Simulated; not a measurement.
## Mg started on a K site and an O vacancy, 4.88 Å apart on the ideal sites in cubic perovskite KTaO3, 39 atoms, charge −1

All numbers below come from an electronic-structure code, DFT, PBEsol, PAW, plane waves.

Command:

```sh
dft run in.yaml --threads 7 --pin off --max-ram 13300MiB --runs-dir r --events-out ev --progress --plain
```

The input less its lattice and atoms (starting moments on atoms near the defect: 2 μB in all):

```yaml
crystal:
  symmetry: { detect: false }
kpoints:
  mp_grid: { grid: [1, 1, 1], shift: [0.25, 0.25, 0.25] }
hamiltonian:
  xc: pbesol
total_charge: -1
magnetization:
  spin_polarized: true
scf:
  occupations: { method: fermi_dirac, width: 0.01 }
relax:
  f_tol: 0.03
  max_steps: 80
  escape_saddle: false
  adjacent_minimum: "off"
output:
  forces: true
  eigenvalues: true
  populations: true
  charged_corrections: { epsilon: 200 }
```

Start:

```xyz
39
Lattice="7.9709 0.0000 0.0000 0.0000 7.9709 0.0000 0.0000 0.0000 7.9709" Properties=species:S:1:pos:R:3 pbc="T T T"
K     0.0197    7.9675    0.0218
K     0.0222    0.0288    3.9890
K     7.9679    3.9880    0.0150
K     7.9527    3.9902    3.9984
K     3.9828    7.9474    0.0086
K     3.9930    7.9481    3.9795
K     3.9591    4.0004    0.0239
Mg    3.9751    3.9892    3.9602
Ta    1.9786    2.0028    1.9514
Ta    2.0249    1.9916    6.0009
Ta    1.9809    5.9695    1.9571
Ta    1.9985    5.9971    5.9420
Ta    5.9816    2.0081    1.9815
Ta    5.9793    2.0009    5.9786
Ta    6.0081    5.9751    2.0194
Ta    5.9804    5.9635    6.0037
O     1.9916    2.0141    3.9757
O     2.0089    5.9669    0.0136
O     1.9900    6.0042    3.9946
O     5.9964    1.9984    0.0185
O     5.9995    1.9848    3.9888
O     5.9759    5.9661    0.0190
O     5.9411    5.9907    3.9793
O     0.0236    2.0036    1.9966
O     7.9610    2.0408    5.9521
O     0.0161    5.9826    1.9681
O     0.0050    5.9837    5.9738
O     3.9987    1.9650    1.9985
O     3.9618    1.9663    5.9870
O     3.9900    5.9925    1.9654
O     3.9668    5.9873    5.9861
O     1.9987    0.0204    1.9680
O     1.9748    7.9690    6.0154
O     1.9735    3.9861    2.0046
O     1.9821    3.9470    6.0200
O     5.9362    7.9338    1.9824
O     5.9745    7.9592    5.9664
O     5.9745    3.9608    2.0358
O     5.9537    3.9911    5.9998
```

Steps:

```json
{"step": "start", "energy less the first (eV)": "0.000", "largest force component (eV/Å)": "1.351"}
{"step": "1", "energy less the first (eV)": "-0.306", "largest force component (eV/Å)": "0.977"}
{"step": "2", "energy less the first (eV)": "-0.503", "largest force component (eV/Å)": "0.667"}
{"step": "3", "energy less the first (eV)": "-0.579", "largest force component (eV/Å)": "0.668"}
{"step": "4", "energy less the first (eV)": "-0.764", "largest force component (eV/Å)": "0.609"}
{"step": "5", "energy less the first (eV)": "-0.959", "largest force component (eV/Å)": "0.624"}
{"step": "6", "energy less the first (eV)": "-1.164", "largest force component (eV/Å)": "0.490"}
{"step": "7", "energy less the first (eV)": "-1.270", "largest force component (eV/Å)": "0.181"}
{"step": "8", "energy less the first (eV)": "-1.277", "largest force component (eV/Å)": "0.306"}
{"step": "9", "energy less the first (eV)": "-1.290", "largest force component (eV/Å)": "0.096"}
{"step": "10", "energy less the first (eV)": "-1.292", "largest force component (eV/Å)": "0.075"}
{"step": "11", "energy less the first (eV)": "-1.293", "largest force component (eV/Å)": "0.041"}
{"step": "12", "energy less the first (eV)": "-1.293", "largest force component (eV/Å)": "0.030"}
```

A structure on the way, about -0.50 eV from the start:

```
K Mg Ta O
1.0
     7.97088    0.00000    0.00000
     0.00000    7.97088    0.00000
     0.00000    0.00000    7.97088
K Mg Ta O
7 1 8 23
Direct
  0.99454 0.99682 0.99755
  0.00056 0.00215 0.49874
  0.99828 0.50253 0.99842
  0.00205 0.49681 0.50188
  0.50312 0.99788 0.00188
  0.50023 0.00146 0.49944
  0.50223 0.50342 0.00099
  0.49786 0.49831 0.48860
  0.24987 0.25169 0.25088
  0.25298 0.25015 0.75357
  0.24873 0.75036 0.24631
  0.24937 0.75160 0.74766
  0.74925 0.25365 0.24867
  0.75235 0.24800 0.75043
  0.75033 0.75287 0.25290
  0.74885 0.74751 0.75126
  0.26225 0.26164 0.50237
  0.25002 0.74883 0.00133
  0.25517 0.74446 0.50129
  0.75075 0.25066 0.00123
  0.74496 0.25424 0.50100
  0.74831 0.74753 0.99999
  0.74274 0.74289 0.49962
  0.00302 0.25367 0.24498
  0.00084 0.24982 0.75312
  0.99961 0.74899 0.25177
  0.99836 0.74664 0.74846
  0.50041 0.25889 0.25332
  0.49894 0.25297 0.75160
  0.49872 0.74338 0.25704
  0.49754 0.74377 0.74445
  0.25076 0.00366 0.24531
  0.24803 0.00096 0.75492
  0.25633 0.50066 0.25451
  0.25497 0.49750 0.75128
  0.74791 0.99985 0.25204
  0.74881 0.99751 0.75061
  0.74278 0.50022 0.25904
  0.74135 0.49805 0.74489
```

End:

```xyz
39
Lattice="7.9709 0.0000 0.0000 0.0000 7.9709 0.0000 0.0000 0.0000 7.9709" Properties=species:S:1:pos:R:3 pbc="T T T"
K     7.9356    7.9367    0.0019
K     7.9379    7.9389    4.0244
K     7.9541    4.0010    0.0221
K     7.9482    3.9916    4.0118
K     4.0003    7.9551    0.0224
K     3.9900    7.9499    4.0121
K     3.9820    3.9825    7.8655
Mg    3.9501    3.9540    2.9847
Ta    1.9774    1.9804    2.0772
Ta    1.9333    1.9343    5.9733
Ta    1.9591    6.0052    1.9924
Ta    1.9945    5.9027    5.9815
Ta    6.0022    1.9612    1.9932
Ta    5.9018    1.9939    5.9817
Ta    5.9930    5.9948    2.0158
Ta    5.9661    5.9656    5.9843
O     2.1949    2.1998    4.0162
O     2.0242    6.0165    0.0299
O     1.9751    5.9718    4.0160
O     6.0136    2.0261    0.0300
O     5.9717    1.9748    4.0168
O     5.9494    5.9492    0.0435
O     6.0086    6.0091    4.0211
O     0.0337    2.0118    1.9928
O     0.0262    1.9799    6.0121
O     7.9654    5.9592    2.0079
O     7.9682    5.9816    6.0238
O     3.9946    2.0856    2.0137
O     3.9860    1.9676    6.0599
O     3.9773    5.8647    2.1478
O     3.9814    5.9881    5.9870
O     2.0087    0.0368    1.9937
O     1.9788    0.0280    6.0119
O     2.0823    3.9973    2.0121
O     1.9656    3.9878    6.0609
O     5.9554    7.9673    2.0083
O     5.9787    7.9694    6.0249
O     5.8614    3.9794    2.1494
O     5.9855    3.9826    5.9872
```

The run converged.

Time: 2.1 min of wall time on 7 threads of a Neoverse-V2 processor, on a host shared with other runs; peak host memory 1.5 GiB.

How much energy did the relaxation gain, and which atom moved most?

1.29 eV in 12 steps, from a start with small random displacements (the gain also holds any tilting of the ideal host); atom 8 (Mg) moved 0.98 Å, the median atom 0.05 Å (drift of the whole cell removed).

The moment started at 2 μB and ended at 2.0 μB; no other spin state is shown. The one k point has no symmetry partners, which can distort the end along one axis.
